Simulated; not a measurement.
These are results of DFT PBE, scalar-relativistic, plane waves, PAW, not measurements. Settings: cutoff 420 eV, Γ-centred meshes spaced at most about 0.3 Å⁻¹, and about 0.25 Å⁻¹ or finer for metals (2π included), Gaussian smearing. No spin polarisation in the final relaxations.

All energies are static (0 K, no zero-point motion). All come from trial cells, and lower structures may exist.

Question: These unrelaxed guesses for ScAl3 are each relaxed within their symmetry. Order them by the energy at which they end, lowest first.
A.

```
CELL_PARAMETERS angstrom
5.63558 0.00000 0.00000
-2.81779 4.88055 0.00000
0.00000 0.00000 4.47261
ATOMIC_POSITIONS crystal
Sc 0.66667 0.33333 0.25000
Sc 0.33333 0.66667 0.75000
Al 0.83012 0.16988 0.75000
Al 0.33977 0.16988 0.75000
Al 0.83012 0.66023 0.75000
Al 0.16988 0.83012 0.25000
Al 0.66023 0.83012 0.25000
Al 0.16988 0.33977 0.25000
```

B.

```
CELL_PARAMETERS angstrom
0.00000 3.14321 3.14321
3.14321 0.00000 3.14321
3.14321 3.14321 0.00000
ATOMIC_POSITIONS crystal
Sc 0.00000 0.00000 0.00000
Al 0.25000 0.25000 0.25000
Al 0.75000 0.75000 0.75000
Al 0.50000 0.50000 0.50000
```

C.

```
CELL_PARAMETERS angstrom
4.52039 2.60985 0.92272
-4.52039 2.60985 0.92272
0.00000 -5.21970 0.92272
ATOMIC_POSITIONS crystal
Sc 0.00000 0.00000 0.00000
Al 0.00000 0.50000 0.50000
Al 0.50000 0.50000 0.00000
Al 0.50000 0.00000 0.50000
```

D.

```
CELL_PARAMETERS angstrom
3.78915 0.00000 0.00000
0.00000 3.78915 0.00000
0.00000 0.00000 3.78915
ATOMIC_POSITIONS crystal
Sc 0.00000 0.00000 0.00000
Al 0.00000 0.50000 0.50000
Al 0.50000 0.00000 0.50000
Al 0.50000 0.50000 0.00000
```

Answer: D (ends in Pm-3m, Cu3Au (L1_2) type, 0 meV/atom), A (ends in P6_3/mmc, Ni3Sn (D0_19) type, 50 meV/atom), C (ends in R-3m, 291 meV/atom), B (ends in Fm-3m, BiF3 (D0_3) type, 0.36 eV/atom).

Cells relaxed within their symmetry can be saddle points. Some types were kept out of the candidates beforehand, so the set may lack a known form.

Cost: 4 of the runs behind this (PBE cell relaxation; inputs of 4 to 8 atoms) took 21 to 99 s of wall time each, on one thread of AMD EPYC 7R43 (Zen 3) or Intel Xeon Platinum 8259CL (Skylake/Cascade Lake). Launch command: `dft run input.yaml --threads 1 --pin off --max-ram 2560MiB --backend cpu --events-out ev --progress --plain --runs-dir out`. The hosts were shared, so the times are rough. The program was a development build.
